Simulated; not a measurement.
SnFCl (Janus 2H monolayer) at its r2SCAN geometry, run in a PAW code at 2 levels of theory. These are computed values for a spin-unpolarised cell that may be hypothetical; none is a measurement.

The PBE0 input:
```yaml
crystal:
  lattice:
    - [3.8019270615, 0.0, 0.0]
    - [-1.9009635307, 3.2925654186, 0.0]
    - [0.0, 0.0, 29.2136093608]
  atoms:
    - { symbol: Sn, position: [0.3333333333, 0.6666666667, 0.3163698395] }
    - { symbol: F, position: [0.6666666667, 0.3333333333, 0.3540131215] }
    - { symbol: Cl, position: [0.6666666667, 0.3333333333, 0.2538438153] }
  periodic: [true, true, false]
kpoints:
  mp_grid: { grid: [6, 6, 1] }
  band_path:
    path:
      - [0.0, 0.0, 0.0]
      - [0.5, 0.0, 0.0]
      - [0.3333333333, 0.3333333333, 0.0]
      - [0.0, 0.5, 0.0]
      - [0.4666666667, 0.0666666667, 0.0]
    npoints: 1
hamiltonian:
  xc: pbe0
scf:
  occupations: { method: fixed }
  n_extra_bands: 4
output:
  forces: true
  stress: true
  eigenvalues: true
```

Main results, then, where recorded, the levels near the gap in eV from the Fermi energy (columns number the bands from 0), one row a point of the path (Γ, M, K, M, M–K (0.20)):
```
Crystal: 3 atoms, lattice volume = 365.699 Å³
Symmetry: 6 space group operations
Space group: P3m1 (ITA 156)
```
```
Basis set: ecut = 420 eV, 7153 PW (Γ)
Bands: 18, of which v1, the nominal top of the filled ones, is band 14 counted from 1 (13 counted from 0)
k-points: 7 of 36 (time reversal used)
Exchange kernel: α = 0.2500, full range, Wigner–Seitz truncation, v(0) = 18988.4225 eV·Å³, q-mesh 6×6×1
hybrid outer 1: dexx = +1.292e-2 eV, tail = 6.13e-5 eV
hybrid outer 2: dexx = +4.769e-7 eV, tail = 1.16e-8 eV, Δε = 5.27e-3 eV, ΔF = 1.15e-2 eV/Å
hybrid outer 3: dexx = +2.807e-10 eV, tail = 2.44e-10 eV, Δε = 4.77e-5 eV, ΔF = 2.78e-4 eV/Å
Free energy (F): -7917.336530 eV
Fermi energy:    -8.062872 eV
--- Forces (eV/Å), atoms counted from 1 ---
  atom   1  Sn      0.00000      0.00000    -0.05875
  atom   2  F       0.00000      0.00000      0.00483
  atom   3  Cl      0.00000      0.00000      0.05396
--- 2D stress c σ (N/m, compression-positive) ---
        0.321231       0.000000       0.000000
        0.000000       0.321231       0.000000
        0.000000       0.000000       0.000000
  P = ½ c Tr σ = 0.3212 N/m
```
```tsv
band_10	band_11	band_12	band_13	band_14	band_15	band_16
-3.203	-1.440	-1.440	-1.210	4.860	7.650	7.650
-4.058	-2.159	-1.942	-0.343	4.125	6.546	7.577
-3.863	-2.909	-1.959	0.000	4.528	6.699	7.017
-4.058	-2.159	-1.942	-0.343	4.125	6.546	7.577
-4.043	-2.193	-1.994	-0.294	4.173	6.595	7.467
```

PBE0 gives an indirect gap of 4.12 eV, from K to M; the least direct gap is 4.47 eV at M–K (0.20 of the way from M).

Hartree-Fock. Against the first input these blocks differ (the band path and keys that only write files left aside):
```yaml
hamiltonian:
  xc: hf
```

```
Basis set: ecut = 420 eV, 7153 PW (Γ)
Bands: 18, of which v1, the nominal top of the filled ones, is band 14 counted from 1 (13 counted from 0)
k-points: 7 of 36 (time reversal used)
hybrid outer 1: dexx = +6.248e-1 eV, tail = 9.86e-3 eV
hybrid outer 2: dexx = +4.577e-4 eV, tail = 3.55e-5 eV, Δε = 7.22e-2 eV, ΔF = 1.63e-1 eV/Å
hybrid outer 3: dexx = +5.016e-6 eV, tail = 4.21e-7 eV, Δε = 5.65e-3 eV, ΔF = 1.05e-2 eV/Å
hybrid outer 4: dexx = +5.546e-8 eV, tail = 6.56e-9 eV, Δε = 1.92e-4 eV, ΔF = 1.12e-3 eV/Å
Free energy (F): -7830.148811 eV
Fermi energy:    -10.235194 eV
--- Forces (eV/Å), atoms counted from 1 ---
  atom   1  Sn      0.00000      0.00000      0.16638
  atom   2  F       0.00000      0.00000      0.10587
  atom   3  Cl      0.00000      0.00000    -0.27237
--- 2D stress c σ (N/m, compression-positive) ---
        2.914535       0.000000       0.000000
        0.000000       2.914535       0.000000
        0.000000       0.000000       0.000000
  P = ½ c Tr σ = 2.9145 N/m
```
```tsv
band_10	band_11	band_12	band_13	band_14	band_15	band_16
-5.439	-2.315	-2.315	-1.527	9.762	10.146	11.015
-5.849	-3.439	-2.943	-0.395	9.049	11.919	13.389
-5.529	-4.163	-3.203	0.000	9.497	12.301	12.498
-5.849	-3.439	-2.943	-0.395	9.049	11.919	13.389
-5.824	-3.443	-3.041	-0.343	9.104	11.979	13.228
```

The Hartree-Fock gap is indirect, 9.05 eV (K to M), below the direct gap of 9.44 eV at M. With the atoms held, the mean in-plane stress is +2.9 N/m (compression positive). (The program warns that its thresholds are loose for a hybrid's stress.)

Totals of different functionals can't be compared.

The runs are scalar-relativistic, without spin-orbit coupling.

The meshes of the hybrids are coarse, so their gaps aren't converged to the digits shown.

Run times: 5 timed runs behind this (inputs of 3 atoms) took 7.3 s to 4.5 min of wall time each (median 69 s), on 4 threads of Intel Xeon Platinum 8259CL (Skylake/Cascade Lake). Among them: PBE band structure, 7.3 s; r2SCAN relaxation, 51 s; PBE relaxation, 69 s; PBE0 single point, 2.9 min. Launch command: `dft run input.yaml --threads 4 --pin off --max-ram 5529MiB --backend cpu --events-out ev --progress --plain --runs-dir out`. This isn't a like-for-like benchmark. The hosts were shared, so the times are rough. The program was a development build.
